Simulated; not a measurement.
# Structure relaxation of Ga2H3

Method: DFT PBE, scalar-relativistic, plane waves, PAW. Cutoff 420 eV, Γ-centred k mesh, Gaussian smearing, no spin polarisation in the final step.

The start puts Ga2H3 on the sites of a reported Ni3S2 cell (R32, No. 155), with Ga in place of S, H in place of Ni, at a guessed volume.

```
Ga H
1.0
     2.59615    1.49889    2.14984
    -2.59615    1.49889    2.14984
     0.00000   -2.99778    2.14984
Ga H
2 3
Direct
  0.25210 0.25210 0.25210
  0.74790 0.74790 0.74790
  0.50000 0.24490 0.75510
  0.75510 0.50000 0.24490
  0.24490 0.75510 0.50000
```

Cell and atoms relax at zero pressure; the relaxation can't lower the symmetry of the start.

Energies over the elements count from the elements' standard structures at the same level (H₂ as a molecule), with no empirical corrections.

(1) Which crystal results?

(2) What are its volume, energy, density and gap?

Answers

(1) It ends in R-3m (No. 166). Conventional cell: a = 5.642 Å, c = 6.084 Å. Ga has 3 H at 1.79 Å; H is coordinated by 2 Ga at 1.79 Å.

```
Ga H
1.0
     2.82094    1.62867    2.02816
    -2.82094    1.62867    2.02816
     0.00000   -3.25734    2.02816
Ga H
2 3
Cartesian
  0.0000 0.0000 1.7557
  0.0000 0.0000 4.3288
  1.4105 0.8143 1.0141
  -1.4105 0.8143 1.0141
  0.0000 -1.6287 1.0141
```

(2) The volume per atom is 11.18 Å³. The density is 4.23 g/cm³, the energy over the elements is 0.26 eV/atom and the gap on the 12×12×12 mesh is 0 eV (a metal).

The final run used a 12×12×12 mesh on its 5-atom cell and 0.10 eV smearing. For metals, differences of a few meV/atom aren't resolved. A structure relaxed within its symmetry needn't be a true minimum.

Cost: 3 runs of about 8.1 core-minutes in all, on AMD EPYC 7R43 (Zen 3) (shared hosts).